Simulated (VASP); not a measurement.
**ZrBr3: relaxation of cell and atoms with PBE**

ZrBr3:

```
Zr Br
1.0
    -3.07503    3.07503    3.12179
     3.07503   -3.07503    3.12179
     3.07503    3.07503   -3.12179
Zr Br
1 3
Cartesian
  0.0000 0.0000 0.0000
  0.0000 3.0750 1.5609
  3.0750 0.0000 1.5609
  0.0000 0.0000 3.1218
```

The cell was built by a generator and needn't be a form met in nature.

| Quantity | Value |
| --- | --- |
| Program | VASP 6.6.1 |
| Task | relaxation of cell and atoms |
| Functional | PBE |
| Potentials or basis | VASP PAW PBE potentials, release 64 (Zr_sv, Br) |
| Cutoff | 520 eV |
| k mesh | 4 × 4 × 4 |
| Occupations | gaussian, width 0.15 eV |
| Spin | no spin polarisation |
| Further INCAR settings | PREC = Normal; ALGO = Fast; EDIFF = 0.0001; IBRION = 2; EDIFFG = -0.08; NSW = 24; ISIF = 3 |

| Quantity | Value |
| --- | --- |
| Relaxed volume | 22.94 Å³/atom |
| Relaxed cell | a = 4.990 Å, b = 4.990 Å, c = 4.990 Å, α = 116.67°, β = 116.67°, γ = 95.87° |
| Space group after relaxing (to 0.05 Å) | I4/mmm (No. 139) |
| Energy gained by relaxing | 263.8 meV/atom |
| Ionic steps | 7 |
| Pressure after relaxing | -0.1 GPa |
| Band gap on the k mesh | none (metal or under the smearing width) |

Stress tensor (GPa, compression positive):
```
-0.35  0.00  0.00
 0.00 -0.35  0.00
 0.00  0.00  0.33
```

Step by step:
```csv
step,energy change (eV),largest force (eV/Å),pressure (GPa),volume (Å³)
1,0.0000,0.0000,-5.99,118.08
2,-0.6082,0.0000,-1.72,100.13
3,-0.6940,0.0000,1.37,93.57
4,-0.9831,0.0000,2.11,89.42
5,-1.0072,0.0000,3.28,87.27
6,-1.0455,0.0000,-1.46,93.89
7,-1.0553,0.0000,-0.12,91.75
```

Final structure:
```
Zr Br
1.0
    -2.61932    2.61932    3.34309
     2.61932   -2.61932    3.34309
     2.61932    2.61932   -3.34309
Zr Br
1 3
Direct
  0.00000 0.00000 0.00000
  0.75000 0.25000 0.50000
  0.25000 0.75000 0.50000
  0.50000 0.50000 0.00000
```

Levels at points of the mesh, in eV from the Fermi level:
```
           k point  band 13  band 14  band 15  band 16  band 17  band 18  band 19  band 20
(0.00, 0.00, 0.00)    -4.41    -2.38    -2.38    -2.24    -0.87    -0.62     1.44     1.48
(0.50, 0.00, 0.00)    -4.13    -2.92    -2.17    -1.93     0.38     0.44     1.23     1.59
(0.50, 0.50, 0.00)    -3.07    -3.00    -1.85    -1.57    -0.33    -0.19    -0.03     0.60
(0.50, 0.50, 0.50)    -3.65    -2.31    -1.29    -1.29    -0.20    -0.11     0.35     1.01
```

Run time: 2 min on 1 thread of Intel(R) Xeon(R) 6975P-C (Granite Rapids), with other jobs on the host, peak memory 0.19 GiB.

Caveat: the k mesh is coarse (spacing up to 0.36 Å⁻¹), so the values aren't converged; the volume moved by over 15 % at a fixed basis, so the end points are rough; an odd number of electrons without spin polarisation forces a metal; a magnetic or distorted state may lie lower.
